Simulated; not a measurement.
Al started on a Li site and Al started on a Li site, 6.20 Å apart on the ideal sites in rocksalt LiCl, 64 atoms, charge 0

All numbers come from an electronic-structure code (PAW, plane waves, no spin–orbit coupling) at the single k point (¼, ¼, ¼) without its symmetry partners. The atoms were relaxed with PBEsol in a fixed cell; other functionals are single points on those atoms unless said otherwise. The valence top and gap of the host come from its small cell on a dense mesh, with the band extrema sought between the mesh points, lined up by the mean potential, PBEsol gap 6.34 eV, HSE06 gap 7.95 eV.

Cell: a = 10.133 Å, b = 10.133 Å, c = 10.133 Å, α = 90.00°, β = 90.00°, γ = 90.00°.

Nearest atoms after relaxation, from the placed atom (for vacancies from the middle of the vacant sites): Cl at 2.74 Å, Cl at 2.74 Å, Cl at 2.74 Å, Cl at 2.74 Å, Cl at 2.74 Å, Cl at 2.74 Å, Li at 3.60 Å, Li at 3.60 Å.

Chemical potentials μ are those of reference phases of the elements at zero temperature by the same functional (the usual solids, diamond for C, grey Sn, and the molecules H2, N2, O2, F2, Cl2, Br2 and S8).

```csv
functional,E(defect) − E(host) − Σ nμ + q·E_VBM (eV),monopole (eV),alignment (eV),formation energy at E_F = VBM (eV),moment (μB),"wall time, shared host"
PBEsol,8.14,0.00,0.00,8.14,0 (no spin),60 s on 8 threads of Neoverse-N1 (relaxation)
```

Q: Estimate the formation energy and moment that HSE06 gives on these atoms.

A: 8.89 eV at E_F = VBM, moment 0 (no spin).

HSE06 one-electron levels near the gap (the ten most localised at most), from the host's valence top:

```csv
level (eV),spin,filling,atoms sharing it,element of the atom with most weight
-0.24,both,2.00,28.4,spread
-0.23,both,2.00,29.1,spread
3.66,both,2.00,6.9,Al
3.67,both,2.00,6.9,Al
7.61,both,0.00,16.5,Al
7.86,both,0.00,12.1,Al
7.89,both,0.00,13.6,Al
7.93,both,0.00,12.8,Al
8.10,both,0.00,10.5,Al
8.13,both,0.00,10.2,Al
```

All elements are taken at their own reference at once; growth conditions shift these energies, within the limits that competing phases set.

One k point and a cell of this size can leave errors of several tenths of an eV in such numbers.
